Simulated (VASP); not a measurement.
# InSe, relaxation with set parts of the cell free: which settings are enough?

InSe, sheet, 4 atoms in the cell. PBE, constrained relaxation; PAW potentials Se, In_d (PBE set). VASP 6.6.1.

Wanted: in-plane lengths a, b within 0.2 %.

The series start from Vacuum (Å): 12; Cutoff ENCUT (eV): 350; k mesh: 5 × 5 × 1; EDIFFG: -0.01. Each series keeps the choices made before it, and each single choice may use up half of a tolerance. Times cover all steps of a run.

## Vacuum (Å)

| Vacuum (Å) | In-plane lengths a, b, largest deviation against the largest value | Time (s) |
|---|---|---|
| 8 | 0.016 % | 71 |
| 12 | 0.0034 % | 123 |
| 16 | 0.011 % | 139 |
| 20 (reference) | 0 % | 151 |

Chosen: 8, the loosest value from which every tighter one stays within half of the tolerance.

## Cutoff ENCUT (eV)

| Cutoff ENCUT (eV) | In-plane lengths a, b, largest deviation against the largest value | Time (s) |
|---|---|---|
| 200 | 7 % | 82 |
| 250 | 0.22 % | 48 |
| 300 | 0.29 % | 52 |
| 350 | 0.29 % | 71 |
| 400 | 0.077 % | 88 |
| 450 (reference) | 0 % | 85 |

Chosen: 400.

## k mesh

| k mesh | In-plane lengths a, b, largest deviation against the largest value | Time (s) |
|---|---|---|
| 3 × 3 × 1 | 1.7 % | 59 |
| 4 × 4 × 1 | 0.42 % | 62 |
| 5 × 5 × 1 | 0.11 % | 88 |
| 7 × 7 × 1 | 0.02 % | 138 |
| 9 × 9 × 1 (reference) | 0 % | 208 |

Chosen: 7 × 7 × 1.

## EDIFFG

| EDIFFG | In-plane lengths a, b, largest deviation against the largest value | Time (s) |
|---|---|---|
| -0.05 | 0.26 % | 80 |
| -0.02 | 0.037 % | 121 |
| -0.01 | 0.036 % | 138 |
| -0.005 (reference) | 0 % | 198 |

Chosen: -0.02.

## All choices together

| Input | In-plane lengths a, b, largest deviation against the largest value | Time (s) |
|---|---|---|
| cell relaxed without constraints, so the vacuum is free to shrink (naive) | no result | 902 |
| chosen settings | 0.085 % | 121 |
| reference settings throughout | 0 % | 766 |

The tolerance is met.

Values of the reference run: In-plane lengths a, b: 4.084, 4.085 Å.

## The input

INCAR.step1:
```
PREC = Accurate ; ENCUT = 400
EDIFF = 1E-7 ; ISMEAR = 0
SIGMA = 0.05 ; LREAL = F
LASPH = T ; NELM = 100
ALGO = Normal ; LWAVE = F
LCHARG = F ; IBRION = 2
NSW = 50 ; ISIF = 3
EDIFFG = -0.02 ; POTIM = 0.5
LATTICE_CONSTRAINTS = .TRUE. .TRUE. .FALSE. ; ISYM = 0
KPAR = 2
```

INCAR.step3:
```
PREC = Accurate ; ENCUT = 400
EDIFF = 1E-7 ; ISMEAR = 0
SIGMA = 0.05 ; LREAL = F
LASPH = T ; NELM = 100
ALGO = Normal ; LWAVE = F
LCHARG = F ; NSW = 0
ISIF = 2 ; ISYM = 0
KPAR = 2
```

KPOINTS:
```
Automatic mesh
0
Gamma
  7 7 1
  0 0 0
```

POSCAR.step1:
```
InSe
1.0
    4.0800000000      0.0000000000      0.0000000000
    2.0400000000      3.5333840000      0.0000000000
    0.0000000000      0.0000000000     13.3550400000
Se In
2 2
Direct
    0.0029360000      0.0015830000      0.7003664800
   -0.0068620000      0.0021420000      0.2993912400
    0.6653090000      0.6666470000      0.3943612100
    0.6719500000      0.6629620000      0.6058810800
```

POSCAR.step3:
```
InSe
1.0
    4.0837459064     -0.0005534905      0.0000000000
    2.0413942643      3.5347723025      0.0000000000
    0.0000000000      0.0000000000     13.3550400000
Se In
2 2
Direct
    0.0032410073      0.9990058663      0.7012939451
    0.9968030437      0.0009499590      0.2987141803
    0.6630748238      0.6674963832      0.3943023255
    0.6702141251      0.6658817915      0.6056895591
```

Commands (each step's output is kept before the next begins):
```
cat potpaw_PBE.64/Se/POTCAR potpaw_PBE.64/In_d/POTCAR > POTCAR
cp INCAR.step1 INCAR
cp POSCAR.step1 POSCAR
mpirun -np 4 vasp_std > vasp.out
cp CONTCAR POSCAR
mpirun -np 4 vasp_std > vasp.out
# POSCAR: the CONTCAR of the step before
cp INCAR.step3 INCAR
cp POSCAR.step3 POSCAR
mpirun -np 4 vasp_std > vasp.out
```

The chosen input took VASP 6.6.1 121 s on 4 cores (Intel Xeon Platinum 8488C (Sapphire Rapids)), a shared host.
